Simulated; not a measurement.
# Trial structures of CaMg2O3: starts and ends

These are results of DFT PBE, scalar-relativistic, plane waves, PAW, not measurements. All cells share a 420 eV cutoff and Γ-centred k meshes spaced at most about 0.3 Å⁻¹ (about 0.25 or finer for metals, 2π included). No spin polarisation in the final relaxations.

Each guess was relaxed in cell and atoms at zero pressure, within the symmetry of its start. All energies are static (0 K, no zero-point motion). Coordination counts O atoms around Ca and Mg (those within 1.25 times the shortest such distance or 1.15 times the sum of covalent radii; a plus sign parts nearer from farther groups; the shortest distance is added where it is long for a bond).

```tsv
guess	made from	start group	V start (Å³/atom)	end group	V end (Å³/atom)	coordination at the end	gap on mesh (eV)	E over the lowest end (meV/atom)
1	LuB2Rh3 type	P6/mmm	14.1	P6/mmm	11.8	Ca 12 from 3.0 Å, Mg 6	0	695
2	CeGa2Ni3 type	Cmmm	12.9	Cmmm	13.7	Ca 2, Mg 4	0	760
3	Zr2MnFe3 type	R-3m	15.9	?	?	?	?	?
4	Li3LaBi2 type	P-3m1	16.2	P-3m1	11.1	Ca 6, Mg 6	4.13	0
5	Li2PrO3 type	Cmmm	13.3	Cmmm	12.7	Ca 6, Mg 1+4	2.52	144
```

Guess 3 as it starts:

```xyz
6
Lattice="2.5465 1.4702 4.2597 -2.5465 1.4702 4.2597 0.0000 -2.9405 4.2597" Properties=species:S:1:pos:R:3 pbc="T T T"
Ca    0.0000    0.0000    6.3895
Mg    0.0000    0.0000    1.5917
Mg    0.0000    0.0000   11.1873
O     0.0000    1.4702    4.2597
O     1.2733   -0.7351    4.2597
O    -1.2733   -0.7351    4.2597
```

Question: Fill in the missing row: what does this guess relax into, and where does it rank?

Answer: It ends in space group R-3m (No. 166), with a = 5.950 Å, c = 9.904 Å, 16.9 Å³/atom and a gap of 0.35 eV. It lies 0.66 eV/atom over the lowest end, above guess 5 and below guess 1. Counting O atoms around Ca and Mg, this end has Ca 6, Mg 3 and the lowest (guess 4) has Ca 6, Mg 6.

```cif
data_structure
_symmetry_space_group_name_H-M 'R-3m:H'
_symmetry_Int_Tables_number 166
_cell_length_a 5.9499
_cell_length_b 5.9499
_cell_length_c 9.9041
_cell_angle_alpha 90.000
_cell_angle_beta 90.000
_cell_angle_gamma 120.000
_cell_volume 303.65
loop_
_atom_site_label
_atom_site_type_symbol
_atom_site_symmetry_multiplicity
_atom_site_Wyckoff_symbol
_atom_site_fract_x
_atom_site_fract_y
_atom_site_fract_z
_atom_site_occupancy
Ca1 Ca 3 b 0.33333 0.66667 0.16667 1
Mg1 Mg 6 c 0.33333 0.66667 0.90669 1
O1 O 9 e 0.16667 0.33333 0.33333 1
```

The zero of energy is the elements' standard structures at the same level (O₂ as a molecule); no fitted shifts are applied.

Question: Is the lowest end bound against the elements?

Answer: Yes: its formation energy is −2.696 eV/atom. It lies below the elements, which doesn't yet make it stable against other compounds or structures.

Kohn–Sham gaps at this level usually fall short of measured ones. The zero gap of P6/mmm, Cmmm at 13.7 Å³/atom may come from the functional, which often closes small gaps, or the cell may be a true semimetal. A magnetic state wasn't ruled out in cells without spin, among them P-3m1, R-3m, Cmmm at 13.7 Å³/atom. Cells relaxed within their symmetry can be saddle points. A lower structure may well exist outside this small set. Some types were kept out of the candidates beforehand, so the set may lack a known form.

Run times: 5 of the runs behind this (PBE cell relaxation; inputs of 6 atoms) needed 29 s to 4.6 min of wall time each (median 72 s), on one thread of Arm Neoverse N1. Launch command: `dft run input.yaml --threads 1 --pin off --max-ram 2560MiB --backend cpu --events-out ev --progress --plain --runs-dir out`. The hosts were shared, so the times are rough. The program was a development build.
